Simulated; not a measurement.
CaCl2 (Cmc2_1) at 2 levels of theory

One geometry, relaxed with PBE; plane waves with PAW potentials, scalar-relativistic. No spin polarisation. Gaps are the least over mesh and band path; pressure is positive in compression, and isn't given for hybrids.

```cif
data_structure
_symmetry_space_group_name_H-M 'Cmc2_1'
_symmetry_Int_Tables_number 36
_cell_length_a 6.9440
_cell_length_b 7.1408
_cell_length_c 6.7445
_cell_angle_alpha 90.000
_cell_angle_beta 90.000
_cell_angle_gamma 90.000
_cell_volume 334.43
loop_
_atom_site_label
_atom_site_type_symbol
_atom_site_symmetry_multiplicity
_atom_site_Wyckoff_symbol
_atom_site_fract_x
_atom_site_fract_y
_atom_site_fract_z
_atom_site_occupancy
Ca1 Ca 4 a 0.50000 0.18204 0.20485 1
Cl1 Cl 8 b 0.25607 0.07817 0.89763 1
```

```
level  cutoff (eV)  k mesh  gap (eV)  pressure (GPa)
  PBE          420   6×6×4      4.96             0.0
```

Task: What comes out on the same cell with HSE06?

Result:
| level | cutoff (eV) | k mesh | gap (eV) | pressure (GPa) |
| --- | --- | --- | --- | --- |
| HSE06 | 420 | 4×4×4 | 6.25 | - |

The structure comes from a generated guess; another structure or a mixture of phases may lie lower.

Wall-clock times with 6 atoms in the input, where recorded: PBE cell relaxation, 87 s; PBE single point, 1.8 min; HSE06 single point, 18 min. They ran on one thread of Intel Xeon Platinum 8375C (Ice Lake). This isn't a like-for-like benchmark. The hosts were shared, and the program was a development build.
